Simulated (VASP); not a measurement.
# MnAs: DFT+U run

MnAs, P6_3/mmc (no. 194), 4 atoms in the cell. PBEsol, DFT+U; PAW potentials As, Mn_pv (PBE set).

U: 5 eV on Mn d; Moments started: antiparallel; LDAUTYPE: 2.

## Input

INCAR:
```
SYSTEM = MnAs
PREC = Accurate ; ENCUT = 700
EDIFF = 1E-6 ; NELM = 200
ALGO = Normal ; ISMEAR = 0
SIGMA = 0.05 ; LREAL = .FALSE.
LASPH = .TRUE. ; LMAXMIX = 4
LORBIT = 11 ; LWAVE = .FALSE.
LCHARG = .FALSE. ; GGA = PS
ISPIN = 2 ; MAGMOM = 0 0 5 -5
ISIF = 2 ; AMIX = 0.2
BMIX = 1E-4 ; AMIX_MAG = 0.8
BMIX_MAG = 1E-4 ; LDAU = .TRUE.
LDAUTYPE = 2 ; LDAUL = -1 2
LDAUU = 0 5 ; LDAUJ = 0 0
LDAUPRINT = 1
```

KPOINTS:
```
Automatic mesh
0
Gamma
  10 10 6
  0 0 0
```

POSCAR:
```
MnAs
1.0
    3.7100000000      0.0000000000      0.0000000000
   -1.8550000000      3.2129542480      0.0000000000
    0.0000000000      0.0000000000      5.6910000000
As Mn
2 2
Direct
    0.6666666667      0.3333333333      0.7500000000
    0.3333333333      0.6666666667      0.2500000000
    0.0000000000      0.0000000000      0.5000000000
    0.0000000000      0.0000000000      0.0000000000
```

Commands:
```
cat potpaw_PBE.64/As/POTCAR potpaw_PBE.64/Mn_pv/POTCAR > POTCAR
mpirun -np 4 vasp_std > vasp.out
```

## Result

- Gap (eV): 0.00
- Largest site moment (muB): 4.18

The moments started antiparallel.

Limits: The series keep one set of starting moments; the moments are antiparallel here, which needn't be the real order.

VASP 6.6.1 took 70 s on 4 cores (Intel Xeon Platinum 8488C (Sapphire Rapids)), a shared host.
